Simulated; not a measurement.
# CuF2, rutile type: one geometry, two states

An SCF can end in more than one state. Here CuF2, rutile type, a known structure type filled with other elements, at an estimated volume, is run from each state found earlier: which lies lowest, and what else changes?

All numbers below are computed with an electronic-structure code (DFT, PBE, with U_eff = 2.61 eV on Cu d, plane waves, PAW).

### 1 The cell

Symmetry: P4_2/mnm, No. 136, tetragonal system. The conventional cell has a = 4.779 Å, b = 4.779 Å, c = 3.141 Å, α = 90.00°, β = 90.00°, γ = 90.00°. Cu (site symmetry mmm) is surrounded by 6 F at 2.05 Å. Around F (site symmetry m2m) lie 3 Cu at 2.05 Å.

Coordinates:

```xyz
6
Lattice="4.7788 0.0000 0.0000 0.0000 4.7788 0.0000 0.0000 0.0000 3.1413" Properties=species:S:1:pos:R:3 pbc="T T T"
Cu    0.0000    0.0000    0.0000
Cu    2.3894    2.3894    1.5707
F     1.4527    1.4527    0.0000
F     3.3260    3.3260    0.0000
F     3.8421    0.9366    1.5707
F     0.9366    3.8421    1.5707
```

The states: A, Cu1 up, Cu2 down (collinear spin); B, Cu1 up, Cu2 up (collinear spin). Each run reads its own saved solution as saved_state.

### 2 Run from state A

input.yaml

```yaml
crystal:
  lattice:
    - [4.77876997, 0.0, 0.0]
    - [0.0, 4.77876997, 0.0]
    - [0.0, 0.0, 3.14133245]
  atoms:
    - { symbol: Cu, position: [0.0, 0.0, 0.0], spin: 1.0 }
    - { symbol: Cu, position: [0.5, 0.5, 0.5], spin: -1.0 }
    - { symbol: F, position: [0.304, 0.304, 0.0] }
    - { symbol: F, position: [0.696, 0.696, 0.0] }
    - { symbol: F, position: [0.804, 0.196, 0.5] }
    - { symbol: F, position: [0.196, 0.804, 0.5] }
kpoints:
  mp_grid: { grid: [5, 5, 8], shift: [0, 0, 0] }
magnetization:
  spin_polarized: true
scf:
  occupations: { method: gaussian, width: 0.0826 }
  lower_state_search: "off"
  max_iter: 200
hamiltonian:
  pseudopotentials: { kind: paw }
  xc: pbe
  hubbard:
    projectors: all-electron-ortho-atomic
    sites: [{ species: Cu, l: d, u_eff: 2.61 }]
basis:
  ecutwfc: 420
  fft_grid_basis: typed
output:
  forces: true
  stress: true
  eigenvalues: true
  bader: true
  populations: true
  elf: true
  write_potential: true
  volumetric_format: npy
  dos:
    e_range: [-12, 8]
    de: 0.05
    projected: { site_lists: { Cu: [Cu], F: [F] } }
checkpoint:
  read: saved_state
```

Log:

```text
Warning: checkpoint.read: basis.xc_grid differs: saved 1, current 2 (points along each axis for each point of the dense box; where the key is left out runs that use forces, runs that use the stress, dielectric runs by a finite field, finite-displacement phonons, runs of phonons.displacement_patterns under a GGA or a meta-GGA, phonons by method: dfpt, dielectric runs by the response, runs on support functions, runs on PAW files under a meta-GGA or a hybrid on one, runs at kind: all_electron or under a hybrid on a GGA, runs under a text's formulas of a gradient, and runs on PAW files that evaluate rPW86 or Becke's exchange or LYP's correlation can take a finer level, which can go by the root key accuracy; a number is taken as typed: the saved number, typed, holds this deck to the state's level, where the deck is accepted there); the SCF iterates at this deck's level from the saved density; a trajectory continued from that state goes on on another energy surface; basis.xc_grid: 1, typed and accepted, keeps it on the saved one
Warning: RAYON_NUM_THREADS=1 ignored (pool sized by the plan → 1); use --threads N
Cu: projections on atomic orbitals take those of the free atom [Ne] 3s2 3p6 3d10 4s1, of charge +0.00 (hamiltonian.pseudopotentials.projection_atoms); the dataset's partial waves leave at most 2.0e-6 of an orbital's norm unspanned inside its sphere
F: projections on atomic orbitals take those of the free atom [He] 2s2 2p5, of charge +0.00 (hamiltonian.pseudopotentials.projection_atoms); the dataset's partial waves leave at most 1.6e-8 of an orbital's norm unspanned inside its sphere
Engine: dft, aarch64-unknown-linux-gnu
Pseudopotentials: kind: paw
Pseudopotential: Cu, paw, valence charge 19, recommended cutoff 420 eV (normal), Cu.paw
Pseudopotential: F, paw, valence charge 7, recommended cutoff 420 eV (normal), F.paw
Functional definition: PBE
  parameter kappa = 0.804
  parameter beta = 0.06672455060314922
  exchange = pbe_x(kappa = kappa, mu = beta*pi^2/3)
  correlation = pbe_c(beta = beta)
Crystal: 6 atoms, lattice volume = 71.737 Å³
Basis set: ecut = 420 eV, 1427 PW (Γ), exchange–correlation on 64×64×48 points (8 copies of the dense FFT grid, shifted against one another)
Bands: 41, of which v1, the nominal top of the filled ones, is band 33 counted from 1 (32 counted from 0)
Symmetry: 8 space group operations
Space group: Cmmm (ITA 65), of the structure as read, at distance tolerance 4.2e-5 Å
Magnetic group: BNS 136.498 (UNI 1158), of the structure as read, at distance tolerance 4.2e-5 Å
k-points: 45 of 200
Non-local potential: Cu, projectors of the file, l = 0: 3, l = 1: 2, l = 2: 3, l = 3: 1
Non-local potential: F, projectors of the file, l = 0: 2, l = 1: 2, l = 2: 1
PAW form: soft (Blöchl's): semilocal exchange-correlation on the pseudo side does not see the compensation charge
PAW one-centre angular grid: Cu, 590 points (default); XC on 64 Gauss nodes
PAW one-centre angular grid: F, 110 points (default); XC on 64 Gauss nodes
Initial density: read from a saved state, or passed on in memory by an earlier SCF of this step, an earlier step, the calling program or the single point that the run made first
Starting moments: Σ|m| = 2 μB on 2 of 6 sites; this step starts from the density that it was given
Initial wavefunctions: pseudopotential atomic-orbital guess
Functional: x = pbe(κ = 0.804, μ = 0.2195149727645171), c = pbe(β = 0.06672455060314922)
iter 1 solved again at ethr=3.00e-5 eV; its pass at ethr=3.10e-3 eV (dr2=1.98e-2 eV) is discarded
SCF iter   1: F=—  HF=-16480.011768 eV  |F-HF|=—  |Δ(HF+E_count)|=         —  Δρ=1.25e-2 (↑1.25e-2 ↓1.25e-2)  dr2=2.00e-2  dr2_m=2.51e-2  M=0.000 μB ∫|m|=1.759 μB  β_m=1.00  ethr=3.00e-5  ⟨swp⟩=2.0  Hψ=18966  notcnv=0
preconditioner: auto → Resta (q_TF=auto, 2.691 Å⁻¹)  ε∞=4.9  [insulator: Δε(μ)=0.459 eV  Ē_g=15.638 eV  σ=0.083 eV  W_gap=1.00  n_scr=22 (ndim 8)  ℏωp=31.0 eV  f_vac=0.176  D(μ)=0.00/eV (n_scr^D=0)  ε∞_Penn≈4.9]
spin=Collinear: Resta preconditioning applied to the charge; magnetization (m = ρ↑ − ρ↓) channel mixes plain (no charge-response kernel on spin).
SCF iter   2: F=—  HF=-16480.258199 eV  |F-HF|=—  |Δ(HF+E_count)|=   2.46e-1  Δρ=7.77e-3 (↑7.77e-3 ↓7.75e-3)  dr2=1.01e-2  dr2_m=3.44e-5  M=-0.000 μB ∫|m|=1.756 μB  β_m=1.00  ethr=3.00e-5  ⟨swp⟩=2.1  Hψ=6770  notcnv=0  defer=2
SCF iter   3: F=—  HF=-16480.439978 eV  |F-HF|=—  |Δ(HF+E_count)|=   1.82e-1  Δρ=1.14e-3 (↑1.14e-3 ↓1.14e-3)  dr2=3.83e-4  dr2_m=1.07e-5  M=0.000 μB ∫|m|=1.753 μB  β_m=0.30  ethr=1.53e-5  ⟨swp⟩=2.0  Hψ=6654  notcnv=0  defer=2
SCF iter   4: F=—  HF=-16480.447917 eV  |F-HF|=—  |Δ(HF+E_count)|=   7.94e-3  Δρ=2.24e-4 (↑2.19e-4 ↓2.24e-4)  dr2=4.43e-5  dr2_m=1.48e-6  M=-0.000 μB ∫|m|=1.754 μB  β_m=0.30  ethr=5.81e-7  ⟨swp⟩=2.0  Hψ=6661  notcnv=0  defer=6
SCF iter   5: F=—  HF=-16480.448021 eV  |F-HF|=—  |Δ(HF+E_count)|=   1.04e-4  Δρ=9.85e-5 (↑9.85e-5 ↓9.78e-5)  dr2=1.09e-5  dr2_m=3.07e-7  M=0.000 μB ∫|m|=1.754 μB  β_m=1.00  ethr=6.71e-8  ⟨swp⟩=2.1  Hψ=5414  notcnv=0  defer=6
SCF iter   6: F=—  HF=-16480.448066 eV  |F-HF|=—  |Δ(HF+E_count)|=   4.53e-5  Δρ=5.25e-5 (↑5.25e-5 ↓5.01e-5)  dr2=6.26e-6  dr2_m=2.71e-8  M=-0.000 μB ∫|m|=1.754 μB  β_m=1.00  ethr=1.66e-8  ⟨swp⟩=2.0  Hψ=5311  notcnv=0  defer=6
SCF iter   7: F=—  HF=-16480.448073 eV  |F-HF|=—  |Δ(HF+E_count)|=   6.86e-6  Δρ=2.26e-5 (↑2.26e-5 ↓2.26e-5)  dr2=1.17e-6  dr2_m=3.46e-9  M=0.000 μB ∫|m|=1.754 μB  β_m=0.30  ethr=9.49e-9  ⟨swp⟩=2.0  Hψ=5300  notcnv=0  defer=6
SCF iter   8: F=—  HF=-16480.448074 eV  |F-HF|=—  |Δ(HF+E_count)|=   5.00e-7  Δρ=1.93e-5 (↑1.93e-5 ↓1.89e-5)  dr2=6.75e-7  dr2_m=1.03e-9  M=-0.000 μB ∫|m|=1.754 μB  β_m=0.30  ethr=1.77e-9  ⟨swp⟩=1.1  Hψ=3694  notcnv=0  defer=6
Mixer restart at iter 8: flushing history
spin-set hold released at iteration 8 (site moments contracting): the magnetisation degrees of freedom join the quasi-Newton model from the next iteration; the mixer history was flushed
SCF iter   9: F=—  HF=-16480.448074 eV  |F-HF|=—  |Δ(HF+E_count)|=   3.21e-7  Δρ=1.25e-5 (↑1.25e-5 ↓1.24e-5)  dr2=3.43e-7  dr2_m=2.39e-9  M=-0.000 μB ∫|m|=1.754 μB  β_m=0.58  ethr=1.02e-9  ⟨swp⟩=1.0  Hψ=3682  notcnv=0  defer=6
SCF iter  10: F=—  HF=-16480.448074 eV  |F-HF|=—  |Δ(HF+E_count)|=   5.22e-7  Δρ=8.61e-6 (↑8.61e-6 ↓7.97e-6)  dr2=1.36e-7  dr2_m=6.16e-9  M=-0.000 μB ∫|m|=1.754 μB  β_m=0.61  ethr=5.20e-10  ⟨swp⟩=2.0  Hψ=5060  notcnv=0  defer=6
iter 11 met the thresholds in force, and the SCF goes on: an eigenvalue changes by 0.68 meV, over its tolerance of 0.50 meV (output.eigenvalues, Limitations)
SCF iter  11: F=-16480.448074 eV  HF=-16480.448074 eV  |F-HF|=2.53e-9  |Δ(HF+E_count)|=   9.57e-8  Δρ=3.34e-6 (↑3.24e-6 ↓3.34e-6)  dr2=1.64e-8  dr2_m=1.14e-9  M=0.000 μB ∫|m|=1.754 μB  β_m=0.62  ethr=1.52e-10  ⟨swp⟩=8.3  Hψ=22986  notcnv=0
SCF iter  12: F=-16480.448074 eV  HF=-16480.448074 eV  |F-HF|=2.45e-9  |Δ(HF+E_count)|=   6.71e-9  Δρ=1.88e-6 (↑1.88e-6 ↓1.65e-6)  dr2=1.90e-9  dr2_m=5.57e-10  M=-0.000 μB ∫|m|=1.754 μB  ethr=2.49e-11  ⟨swp⟩=4.1  Hψ=19145  notcnv=0
SCF 1 converged in 12 iterations: F = -16480.448074 eV  dr2 = 1.90e-9
SCF converged after 12 iterations
an eigenvalue changed by more than its tolerance at an iteration that met the thresholds in force, so the SCF went on 1 time: the last check found none over its tolerance
Magnetization: -0.0000 μB (33.0000 up, 33.0000 down)
Absolute magnetization: 1.7481 μB (∫|ρ↑−ρ↓|, with the PAW one-centre terms)
Spin contamination: 0.9562 ħ² per cell (⟨S²⟩ above its minimum at these occupations)
Per-site moments (μB) at R_I (Å): [(0.7308877028749481, 0.8474784434006226), (-0.7308894957243601, 0.8474784434006227), (0.03478568280630821, 0.8474784434006226), (0.03478568280630803, 0.847478443400623), (-0.0347844122138107, 0.8474784434006227), (-0.0347844122138107, 0.8474784434006227)]
Free energy (F): -16480.448074 eV
Harris-Foulkes:  -16480.448074 eV  (|F-HF|=2.45e-9)
Internal energy: -16480.448073 eV  (E = F + TS)
E sigma→0 (E₀):  -16480.448074 eV
Entropy (-TS):   -0.000001 eV (-0.000 meV/atom)
Fermi energy:    5.362550 eV
--- Per-component energies (eV) ---
  E_band       = -1248.155205
  E_kinetic    = 1409.517630
  E_local      = -12811.311467  (includes V_loc(G=0)·N_el)
  E_nonlocal   = 1077.254390
  E_hartree    = 5445.322624
  E_xc         = -491.264968
  E_vxc        = -630.720089  (∫ρ·V_xc dr)
  E_hubbard    = 0.653039  (on-site DFT+U / exact-exchange correction)
  E_vhub       = -22.719955  (the Hubbard potential's part of the band-sum identity)
  E_paw        = -4125.049330  (= ΣΔE_a)
  E_vpaw       = -1160.831939  (= ΣTr[D̂ρ^β])
  E_aug_tail   = 0.008617  (compensation charges beyond the density's cutoff)
  E_ewald      = -6985.578609
  E_smearing   = -0.000001  (= −TS)
  E_closure    = 0.000000  (closes the sum)
  Σ components = -16480.448074   (vs F -16480.448074, Δ=0.00e0)
--- Forces (eV/Å), atoms counted from 1 ---
  atom   1  Cu    -0.00000000    -0.00000000     0.00000000
  atom   2  Cu     0.00000000     0.00000000     0.00000000
  atom   3  F     -0.68846005    -0.68846005     0.00000000
  atom   4  F      0.68846005     0.68846005     0.00000000
  atom   5  F     -0.68846297     0.68846297     0.00000000
  atom   6  F      0.68846297    -0.68846297     0.00000000
  max |Σ_I F_I| component: 1.11e-16 eV/Å
--- Stress (GPa, compression-positive) ---
       -4.652500      -0.000012       0.000000
       -0.000012      -4.652500       0.000000
        0.000000       0.000000       7.122038
  P = ⅓ Tr σ = -0.7277 GPa (-7.277 kbar)
--- Band table (eV; the first three rows and the last of 90) ---
  k-point 0 ↑: bands = ["-107.1906", "-106.2140", "-65.6632", "-64.1162", "-64.0533", "-63.8218", "-63.4351", "-63.2839", "-17.2339", "-16.5849", "-16.5393", "-16.5203", "-1.3835", "-0.7652", "0.1685", "0.3617", "0.5275", "1.1771", "1.2853", "1.4870", "1.8877", "1.9767", "2.0537", "2.1913", "2.5267", "2.7342", "2.9272", "2.9603", "3.3205", "3.4208", "3.4714", "4.8227", "5.1308", "6.0769", "8.6303", "14.6010", "14.6042", "14.6126", "17.9182", "18.4615", "19.7178"]
  k-point 1 ↑: bands = ["-107.1906", "-106.2139", "-65.6632", "-64.1169", "-64.0532", "-63.8217", "-63.4357", "-63.2838", "-17.1872", "-16.5837", "-16.5421", "-16.5192", "-1.2763", "-0.7099", "0.2683", "0.3039", "0.4198", "1.1551", "1.3493", "1.4270", "1.7645", "1.8447", "2.0138", "2.0613", "2.4319", "2.7642", "3.0083", "3.0804", "3.2490", "3.4370", "3.4844", "4.6537", "4.9655", "6.0259", "9.1288", "14.6812", "15.0071", "15.0191", "17.9930", "18.4544", "19.2693"]
  k-point 2 ↑: bands = ["-107.1905", "-106.2138", "-65.6631", "-64.1184", "-64.0532", "-63.8215", "-63.4373", "-63.2836", "-17.0620", "-16.5805", "-16.5606", "-16.5162", "-1.0369", "-0.5378", "0.2666", "0.3171", "0.5510", "0.6514", "1.2101", "1.4166", "1.5983", "1.6715", "1.7159", "2.0415", "2.4728", "2.7897", "3.0801", "3.1559", "3.2717", "3.3443", "3.5232", "4.3256", "4.6456", "5.8991", "10.3434", "14.7721", "16.0250", "16.0402", "18.0556", "18.1087", "18.2334"]
  k-point 44 ↓: bands = ["-107.1907", "-106.2138", "-65.6630", "-64.1204", "-64.0531", "-63.8213", "-63.4395", "-63.2834", "-16.7320", "-16.6608", "-16.6177", "-16.5404", "-0.7029", "-0.5413", "-0.3258", "0.0450", "0.0742", "0.8195", "0.8447", "1.1533", "1.6050", "1.8808", "2.0754", "2.3345", "2.4704", "2.9087", "3.1597", "3.1892", "3.2466", "3.2630", "3.3735", "4.0313", "4.5377", "5.9243", "13.5170", "13.5440", "15.6224", "16.3898", "16.8196", "17.4129", "17.6387"]
Occupation matrices written to <dir>
--- Löwdin populations: 6 sites ---
  site symbol       q [e]    m [muB]
     0     Cu     17.6279     0.7084
     1     Cu     17.6279    -0.7084
     2      F      7.6178     0.0393
     3      F      7.6178     0.0393
     4      F      7.6178    -0.0393
     5      F      7.6178    -0.0393
  spilling = 0.004137 (of n_electrons = 66.000000)
--- Bader charges: 6 sites ---
  site symbol  charge [e]  shift [e]    m [muB]
     0     Cu      1.3823     0.0035     0.7380
     1     Cu      1.3823     0.0035    -0.7380
     2      F     -0.6912     0.0018     0.0368
     3      F     -0.6912     0.0018     0.0368
     4      F     -0.6912     0.0018    -0.0368
     5      F     -0.6912     0.0018    -0.0368
  estimated error of the sums over rays = 1.1e-4 e
```

It took 76 s on 1 thread of an Arm CPU, shared host; peak memory 0.52 GiB.

### 3 State A: levels and charges

Counts of states in windows (eV from the Fermi level; tetrahedra), total and projected:

| from | to | total | up | down | Cu d | F p |
| --- | --- | --- | --- | --- | --- | --- |
| -7.0 | -6.0 | 1.85 | 0.92 | 0.92 | 0.72 | 1.01 |
| -6.0 | -5.0 | 6.19 | 3.10 | 3.10 | 1.85 | 4.02 |
| -5.0 | -4.0 | 7.49 | 3.75 | 3.75 | 2.52 | 4.81 |
| -4.0 | -3.0 | 8.41 | 4.20 | 4.20 | 4.49 | 3.83 |
| -3.0 | -2.0 | 10.16 | 5.08 | 5.08 | 4.46 | 5.56 |
| -2.0 | -1.0 | 5.04 | 2.52 | 2.52 | 2.66 | 2.28 |
| -1.0 | 0.0 | 2.85 | 1.42 | 1.42 | 1.59 | 1.21 |
| 0.0 | 1.0 | 2.00 | 1.00 | 1.00 | 1.50 | 0.46 |
| 1.0 | 2.0 | 0.00 | 0.00 | 0.00 | 0.00 | 0.00 |
| 2.0 | 3.0 | 0.00 | 0.00 | 0.00 | 0.00 | 0.00 |
| 3.0 | 4.0 | 0.04 | 0.02 | 0.02 | 0.00 | 0.00 |

On the mesh the valence top lies at -0.23 eV and the conduction bottom at 0.22 eV on this scale.

By element, from the tables in the log (a charge is positive for electrons lost): Löwdin charges also hold the electrons that the projection spills.

```csv
element,atoms,Bader charge (e),Bader volume (Å³),Löwdin charge (e),"Bader moment, size (μB)"
Cu,2,+1.38,9.4,+1.37,0.74
F,4,-0.69,13.2,-0.62,0.04
```

Löwdin charges rest on a small set of atomic orbitals that misses 0.4 % of the electrons, so they need not add up to the cell's charge and can differ from Bader's even in sign.

Occupation eigenvalues of the Hubbard shells:

| atom | shell | spin | eigenvalues |
| --- | --- | --- | --- |
| Cu1 | d | up | 0.98 0.99 0.99 1.00 1.00 |
| Cu1 | d | down | 0.26 0.99 1.00 1.00 1.00 |
| Cu2 | d | up | 0.26 0.99 1.00 1.00 1.00 |
| Cu2 | d | down | 0.98 0.99 0.99 1.00 1.00 |

The main site moments: Cu1 up, Cu2 down.

(Continued in part 2 of 2.)
